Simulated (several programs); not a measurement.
## What each method gives for MoS2 (bilayer, stacking AB)

A MoS2 bilayer, stacking AB, relaxed with r2SCAN+rVV10 in the unnamed code, was computed with several methods. The sheet's in-plane cell has a = 3.173 Å, b = 3.173 Å (γ = 120.0°), and its outermost atoms lie 9.33 Å apart along the normal. Mo is surrounded by 6 S at 2.40 Å; S is surrounded by 3 Mo at 2.40 Å. The calculation is spin-unpolarised, and the structure need not be a phase that has been made.

```
Mo S
1.0
     3.17335    0.00000    0.00000
    -1.58668    2.74820    0.00000
     0.00000    0.00000   43.38004
Mo S
2 4
Cartesian
  0.0000 1.8321 10.8918
  1.5867 0.9161 17.1086
  1.5867 0.9161 12.4468
  1.5867 0.9161 9.3361
  0.0000 0.0000 18.6637
  0.0000 0.0000 15.5530
```
Two periodic directions, a and b.

Gaps and times are for a single point on this cell. Times are rough, from shared hosts (Arm Neoverse V1; Intel Xeon 6975P-C), and each method has its own mesh and cell size. PM6 (MOPAC), PM7 (MOPAC), GFN1-xTB (tblite), GFN2-xTB (tblite) treat a cluster of cells at its zone centre, which samples few k points: where these miss a band edge, the gap comes out too large for that reason alone. Gaps from k meshes are read at a limited set of points (mesh, symmetry points, PBE's band edges), so each method's own least gap may be somewhat smaller. Force fields have no electrons; where one was fitted to this phase, its volume and modulus reflect the fit. xTB and the PM methods were fitted mostly to molecules, and can miss a solid's gap by electronvolts. Times of the plane-wave rungs are withheld (a dash), since they come from other jobs, hosts and meshes; the meshes of hybrids and Hartree-Fock don't converge their gaps to the digits shown. d marks a direct gap, i an indirect one (no mark: not told apart), a dash a value that wasn't computed or didn't pass its checks.

| method | kind | gap (eV) | atoms computed | processor time |
| --- | --- | --- | --- | --- |
| MoS.rebomos (LAMMPS) | force field | – | 6 | – |
| GFN1-xTB (tblite) | tight binding | 1.60 | cluster | – |
| GFN2-xTB (tblite) | tight binding | 1.78 | cluster | – |
| light PBE (260 eV, its own mesh) | light plane-wave | 1.17 i | 6 | 7.3 s |
| LDA | semilocal | 1.16 i | 6 | – |
| PBE | semilocal | 1.19 i | 6 | – |
| PM7 (MOPAC) | semi-empirical | 3.90 | cluster | – |
| PM6 (MOPAC) | semi-empirical | 3.79 | cluster | – |
| r2SCAN | semilocal | 1.26 i | 6 | – |
| PBE+SOC | semilocal | 1.18 i | 6 | – |
| HSE06 | hybrid | 1.68 i | 6 | – |
| PBE0 | hybrid | 2.34 i | 6 | – |
| r2SCANh | hybrid | 1.71 i | 6 | – |

Against HSE06 (1.68 eV) the nearest gap at the points sampled is that of r2SCANh (+0.03 eV) and the farthest that of PM7 (MOPAC) (+2.22 eV). HSE06 is only a yardstick of convenience, and nearness to it can be luck.

Runs without a result: GLLB-SC (GPAW) (single point).

Only the rows marked +SOC include spin-orbit coupling.
